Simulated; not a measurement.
Ce3HfO8: which arrangement of Ce and Hf?

These are results of DFT PBE, scalar-relativistic, plane waves, PAW, not measurements. All cells share a 420 eV cutoff and Γ-centred k meshes spaced at most about 0.3 Å⁻¹ (2π included). No spin polarisation.

These are static total energies at zero pressure. Each row is a relaxed arrangement of Ce and Hf on shared sites of the fluorite type. The column n gives the unlike atoms among the 12 nearest shared sites, averaged over those sites; energies count from the lowest row.

| row | space group | source | atoms | n (of 12) | V (Å³/atom) | gap on mesh (eV) | ΔE (meV/atom) |
| --- | --- | --- | --- | --- | --- | --- | --- |
| 1 | R-3m (No. 166) | invented | 12 | 3.00 | 12.95 | 1.59 | 0.0 |
| 2 | P4/mmm (No. 123) | invented | 12 | 4.00 | 12.92 | 1.81 | ? |
| 3 | Pm-3m (No. 221) | invented | 12 | 6.00 | 12.93 | 1.86 | 15.2 |

The cell of row 2:

```
Ce Hf O
1.0
     3.79184    0.00000    0.00000
     0.00000    3.79184    0.00000
     0.00000    0.00000   10.78680
Ce Hf O
3 1 8
Direct
  0.00000 0.00000 0.75597
  0.50000 0.50000 0.50000
  0.00000 0.00000 0.24403
  0.50000 0.50000 0.00000
  0.50000 0.00000 0.62815
  0.00000 0.50000 0.37185
  0.50000 0.00000 0.11506
  0.00000 0.50000 0.88494
  0.50000 0.00000 0.37185
  0.00000 0.50000 0.11506
  0.50000 0.00000 0.88494
  0.00000 0.50000 0.62815
```

Problem. Take rows 1 and 3 to fix a model with nearest pairs alone, and estimate the missing value.

Solution. The slope is (15.2 − 0.0)/(6.00 − 3.00) = 5.07 meV/atom for each unlike neighbour. At n = 4.00 that gives 0.0 + (5.07) × (4.00 − 3.00) = 5.1 meV/atom. The computed value is 14.4 meV/atom, so the model is off by -9.3. Nearest pairs aren't enough here: farther pairs and the strain of relaxing around atoms of unlike size count too.

Spin–orbit coupling, which can matter for Hf, is left out. Kohn–Sham gaps at this level usually fall short of measured ones. The 4f shell of Ce is treated without a Hubbard U, which places its levels poorly. Only small cells were tried; in real samples the shared sites are often disordered. Some structure types and database cells were kept out of the candidates from the start, so a known form may be missing.

Cost: 3 of the runs behind this (PBE cell relaxation; inputs of 12 atoms) needed 73 s to 13 min of wall time each, on one thread of Intel Xeon at 2.5 GHz (Skylake/Cascade Lake). Launch command: `dft run input.yaml --threads 1 --pin off --max-ram 2560MiB --backend cpu --events-out ev --progress --plain --runs-dir out`. The hosts were shared, so the times are rough. The program was a development build.
